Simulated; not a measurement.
The elements of this relaxed trial crystal are hidden behind letters.

```
lattice vectors (Å)
   4.0842    0.0000    0.0000
   0.0000    4.0842    0.0000
   0.0000    0.0000   11.6533
fractional positions
X 0.5000 0.5000 0.7395
X 0.0000 0.0000 0.5000
X 0.5000 0.5000 0.2605
Z 0.0000 0.0000 0.0000
Q 0.0000 0.5000 0.6196
Q 0.5000 0.0000 0.3804
Q 0.0000 0.5000 0.1424
Q 0.5000 0.0000 0.8576
```

All numbers below come from DFT PBE, scalar-relativistic, plane waves, PAW. Settings of the last relaxation (8-atom cell): 420 eV, 8×8×4 k points, Gaussian smearing of 0.02 eV, no spin polarisation.

```
Space group                              : P-4m2 (No. 115)
Conventional cell                        : a = 4.084 Å, c = 11.653 Å
Volume per atom                          : 24.30 Å³
Density                                  : 5.15 g/cm³
Energy over the elements                 : −0.370 eV/atom
Gap on the 8×8×4 mesh of the 8-atom cell : 1.96 eV
```

Energies are uncorrected and count from the elements' standard states at the same level.

Task: X is an s-block element of period 2, Z is a d-block element of period 4 and Q is a p-block element of period 5. Which elements are they?

Result: X = Be, Z = Zn, Q = Te, so the formula is Be3ZnTe4. Density times volume gives a mean mass of 5.15 × 24.30/1.6605 = 75.4 u per atom, and this set has 75.4 u. Around Be on a site of symmetry 2mm lie 4 Te at 2.46–2.47 Å; Zn has 4 Te at 2.63 Å; Te on its first site is surrounded by 4 Be at 2.47 Å; 2 more sites not described. Other sets within the hints have nearly the same mass, so mass alone doesn't settle it; this one was computed.

Spin–orbit coupling, which can matter for Te, is left out. Kohn–Sham gaps at this level usually fall short of measured ones. The missing spin–orbit coupling can work the other way here. A later test with randomly moved atoms came back to the same energy, though modes that don't fit the test's cell weren't probed.

Of two of the runs behind this (PBE cell relaxation; inputs of 8 atoms), the shorter needed 28 s of wall time and the longer 89 s, on one thread of Intel Xeon 6975P-C (Granite Rapids). Launch command: `dft run input.yaml --threads 1 --pin off --max-ram 2560MiB --backend cpu --events-out ev --progress --plain --runs-dir out`. The hosts were shared, and the program was a development build.
